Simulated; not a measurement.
All numbers below come from an electronic-structure code, DFT PBE, scalar-relativistic, plane waves, PAW. All cells share a 420 eV cutoff and Γ-centred k meshes spaced at most about 0.3 Å⁻¹ (about 0.25 or finer for metals, 2π included). No spin polarisation.

All energies are static (0 K, no zero-point motion).

Task: Order these relaxed structures of MgRe by energy, lowest first, with the energy over the lowest of them.
A.

```
CELL_PARAMETERS angstrom
2.80121 0.00000 0.00000
-1.40060 2.42592 0.00000
0.00000 0.00000 4.72681
ATOMIC_POSITIONS crystal
Mg 0.00000 0.00000 0.00000
Re 0.33333 0.66667 0.50000
```

B.

```
CELL_PARAMETERS angstrom
1.40099 0.80886 4.72829
-1.40099 0.80886 4.72829
0.00000 -1.61773 4.72829
ATOMIC_POSITIONS crystal
Mg 0.00000 0.00000 0.00000
Re 0.50000 0.50000 0.50000
```

C.

```
CELL_PARAMETERS angstrom
2.61623 0.00000 0.00000
0.00000 2.69408 0.00000
0.00000 0.00000 4.88220
ATOMIC_POSITIONS crystal
Mg 0.00000 0.50000 0.50000
Re 0.00000 0.00000 0.00000
```

Result: A (0 meV/atom), B (13 meV/atom), C (383 meV/atom). Forms: A P-6m2; B CuPt (L1_1) type, R-3m; C Pmmm. Counting all near atoms (those within 1.25 times the shortest distance at each site): A has Mg 12, Re 12; B has Mg 12, Re 12; C has Mg 8, Re 8. All come from invented guesses. The lowest form computed isn't among them: it has the NaTl (B32) type, space group Fd-3m (No. 227), 15.6 Å³/atom and lies 208 meV/atom below the best shown. Even the lowest of the cells shown lies +0.37 eV/atom against the elements.

The k mesh leaves some 4 meV/atom of noise in the energy of each metallic cell. These runs have no spin–orbit coupling, which can matter for Re. Cells relaxed within their symmetry can be saddle points. Some candidate types were left out of the draw beforehand, so a known form may be missing.
